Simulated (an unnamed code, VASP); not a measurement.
# In2H: VASP beside the unnamed code

```
In H
1.0
     4.98339    0.00000    0.00000
    -2.49169    4.31574    0.00000
     0.00000    0.00000   25.48707
In H
2 1
Cartesian
  0.0000 2.8772 7.3693
  2.4917 1.4386 7.3693
  0.0000 0.0000 7.3397
```

Change from the starting cell: species swapped into a sheet of the MB2-top type.

Alike in both runs: functional PBE; k mesh 6 × 6 × 1; occupations gaussian, width 0.1 eV; no spin polarisation.

The unnamed code relaxed the structure, and its values are those at the end. VASP's run is a single point on that final structure, the one shown.

|  | VASP | unnamed code |
| --- | --- | --- |
| version | VASP 6.6.1 | unnamed code |
| potentials or method | VASP PAW PBE potentials, release 64 (In_d, H) | scalar-relativistic, plane waves, PAW |
| plane-wave cutoff (eV) | 520 | 420 |
| valence electrons in the cell | 27 | 27 |

|  | VASP | unnamed code | unnamed code less VASP |
| --- | --- | --- | --- |
| gap on the k mesh at the Fermi level (eV) | none | none | - |
| rms of the force components (eV/Å) | 0.004 | 0.004 | 0.0000 |

A gap of «none» marks a metal or a gap that the smearing closes. With one functional, cell and mesh, what is left measures potentials, basis and numerics. The unnamed code warned: «slab_cell_height_set».

How long it took:

- unnamed code: 58 s of wall time on 1 thread of an Arm Neoverse V2, started by `dft run input.yaml --threads 1 --pin off --max-ram 2048MiB --backend cpu --events-out ev --progress --plain --runs-dir out`.

Each time is that of a single run on a shared host, so it is rough. The unnamed code's time covers its whole relaxation, of 10 steps. The unnamed code was a development build.
